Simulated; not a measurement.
A relaxed cell of Ta₂C is given with its symmetry left out. The cell was reached from a generator's guess, though it ends in a space group that the Crystallography Open Database lists for this formula.

Method: DFT PBE, scalar-relativistic, plane waves, PAW. Cutoff 420 eV, Γ-centred mesh, Gaussian smearing, no spin polarisation.

```xyz
3
Lattice="3.1219 0.0000 0.0000 -1.5609 2.7036 0.0000 0.0000 0.0000 4.9620" Properties=species:S:1:pos:R:3 pbc="T T T"
Ta    1.5609    0.9012    3.7079
Ta    0.0000    1.8024    1.2540
C     0.0000    0.0000    0.0000
```

The zero of energy is the elements' standard structures at the same level; no fitted shifts are applied.

**Question.** Find its symmetry and describe it.

**Answer.** P-3m1 (No. 164), the anti-cadmium iodide type. Conventional cell: a = 3.122 Å, c = 4.962 Å. Around Ta lie 3 C at 2.20 Å and 12 Ta at 3.04–3.12 Å; C has 6 Ta at 2.20 Å.

**Question.** How far does it lie from the elements in energy?

**Answer.** −0.62 eV/atom. A negative formation energy is needed for stability but isn't enough: competing phases decide.

**Question.** Is it a metal?

**Answer.** Yes, bands cross the Fermi level on the 18×18×10 mesh.

The last run used an 18×18×10 mesh (in the run's order of axes) for its 3-atom cell and Gaussian smearing of 0.10 eV. Spin–orbit coupling, which can matter for Ta, is left out. The reference form of C is held partly by dispersion forces, which this level lacks. A structure relaxed within its symmetry needn't be a true minimum.

Wall-clock times with 3 atoms in the input, where recorded: PBE single point, 1.8 s; PBE cell relaxation (2 runs), 28 to 88 s each. They ran on one thread of Intel Xeon at 2.7 GHz. Launch command: `dft run input.yaml --threads 1 --pin off --max-ram 2560MiB --backend cpu --events-out ev --progress --plain --runs-dir out`. Each time covers all that its run computed. The hosts were shared, and the program was a development build.
